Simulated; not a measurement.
Here is an unrelaxed guess for ZrTi₃O₈.

```cif
data_structure
_symmetry_space_group_name_H-M 'P-4m2'
_symmetry_Int_Tables_number 115
_cell_length_a 3.7328
_cell_length_b 3.7328
_cell_length_c 9.4886
_cell_angle_alpha 90.000
_cell_angle_beta 90.000
_cell_angle_gamma 90.000
_cell_volume 132.21
loop_
_atom_site_label
_atom_site_type_symbol
_atom_site_symmetry_multiplicity
_atom_site_Wyckoff_symbol
_atom_site_fract_x
_atom_site_fract_y
_atom_site_fract_z
_atom_site_occupancy
Zr1 Zr 1 c 0.50000 0.50000 0.50000 1
Ti1 Ti 1 a 0.00000 0.00000 0.00000 1
Ti2 Ti 2 g 0.00000 0.50000 0.25000 1
O1 O 2 g 0.00000 0.50000 0.45715 1
O2 O 2 g 0.50000 0.00000 0.95715 1
O3 O 2 e 0.00000 0.00000 0.20715 1
O4 O 2 f 0.50000 0.50000 0.70715 1
```

Theory: DFT PBE, scalar-relativistic, plane waves, PAW. Cutoff 420 eV; k points 6×6×2 on the computed 12-atom cell (Γ-centred); Gaussian smearing, width 0.10 eV; collinear spin from starting moments 0.0 1.0 1.0 1.0 0.0 0.0 0.0 0.0 0.0 0.0 0.0 0.0 μB.

Energies over the elements count from the elements' standard structures at the same level (O₂ as a molecule), with no fitted energy shifts.

Problem. How far from equilibrium is it?

Solution. The pressure is 31.2 GPa (the mean over three directions, positive in compression), the largest force is 3.49 eV/Å, and the energy is −2.94 eV/atom against the elements. The shortest distance is 1.91 Å.

Problem. Is it a good guess?

Solution. A fair one: relaxing gains about 0.18 eV/atom in 14 ionic steps and ends at −3.121 eV/atom on the finer mesh. The symmetry stays P-4m2 (No. 115). The volume per atom grows by 12.4 %, from 11.0 to 12.4 Å³. The shortest distance goes from 1.91 Å (Ti–O and Zr–O) to 1.97 Å (Ti–O). Conventional cell: a = 3.858 Å, c = 9.979 Å. Around Zr lie 4 O at 2.03 Å, 2 O at 2.21 Å and 4 Ti at 3.26 Å; Ti on a site of symmetry -4m2 is surrounded by 6 O at 1.97–1.98 Å; O on its first site has 1 Ti at 2.01 Å, 2 Zr at 2.03 Å and 2 O at 2.50 Å; 4 more sites not described.

The last run used an 8×8×4 mesh (in the run's order of axes) for its 12-atom cell and Gaussian smearing of 0.02 eV. The relaxation can't lower the symmetry of the start, and the grade says only how near the guess is to its own end. A later test with randomly moved atoms ended 2 meV/atom lower on a coarse mesh, in C2 at a loose tolerance, which is no clear verdict on its stability.

Wall time of the runs with 12 atoms in the input, where recorded: PBE single point, 30 s; PBE cell relaxation (2 runs), 91 s to 3.6 min each. They ran on 4 threads of AMD EPYC (Zen 3). Launch command: `dft run input.yaml --threads 4 --pin off --max-ram 8192MiB --backend cpu --events-out ev --progress --plain --runs-dir out`. This isn't a like-for-like benchmark. The hosts were shared, and the program was a development build.
